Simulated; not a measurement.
A crystal relaxed with r2SCAN in a plane-wave code has space group C2/m (No. 12) and a = 13.872 Å, b = 3.458 Å, c = 8.526 Å, β = 99.9°.

```tsv
atom	site	x	y	z
Xx	4i	0.6353	0.0000	0.4862
Xx	4i	0.5332	0.5000	0.8151
Lu	4i	0.6926	0.0000	0.1371
O	4i	0.6288	0.5000	0.2806
O	4i	0.8241	0.0000	0.0270
O	4i	0.7932	0.0000	0.3723
O	4i	0.9715	0.5000	0.3436
O	2b	0.0000	0.5000	0.0000
```

The r2SCAN gap is indirect, 4.54 eV (Γ to Y₂), below the direct gap of 4.68 eV at Y₂–Γ (0.20 of the way from Y₂). The HSE06 gap is indirect, 5.60 eV (Γ to Y₂), below the direct gap of 5.82 eV at Y₂–Γ (0.20 of the way from Y₂). Meshes: r2SCAN 8×8×4, HSE06 4×4×2. r2SCAN's ε∞ is 4.0, 4.1 and 4.1 along x, y and z.

**Question.** Which element is Xx?
A. La
B. Y
C. Sc

**Answer.** B. Xx is Y: a 15-atom cell of Y4Lu2O9 built on the B-type structure (relaxed group C2/m). Y is surrounded by 7 O at 2.24–2.54 Å; Y is surrounded by 6 O at 2.19–2.44 Å; Lu is surrounded by 7 O at 2.19–2.72 Å; O is surrounded by 3 Y at 2.26–2.45 Å and 2 Lu at 2.38 Å; O is surrounded by 3 Lu at 2.19–2.21 Å and 1 Y at 2.19 Å; O is surrounded by 1 Lu at 2.24 Å and 3 Y at 2.24–2.54 Å; O is surrounded by 4 Y at 2.19–2.38 Å; O is surrounded by 4 Y at 2.44 Å and 2 Lu at 2.72 Å.

Values at 0 K without nuclear motion; spin polarisation is off, and the phase may be a hypothetical one.

Spin-orbit coupling is left out.

The meshes of the hybrids are coarse, so their gaps aren't converged to the digits shown.

For a response run the program warns that the ground state's bands aren't all converged, so ε∞ carries an extra error.

Cost: 7 timed runs behind this (inputs of 15 atoms) needed 22 s to 6.6 min of wall time each (median 2.5 min), on one NVIDIA H100 GPU, with 2 threads of AMD EPYC 7R13 (Zen 3). For example: r2SCAN single point, 22 s; HSE06 single point, 2.5 min; r2SCAN relaxation, 3.1 min. Each time covers all that its run computed. The hosts were shared with other jobs. The program was a development build.
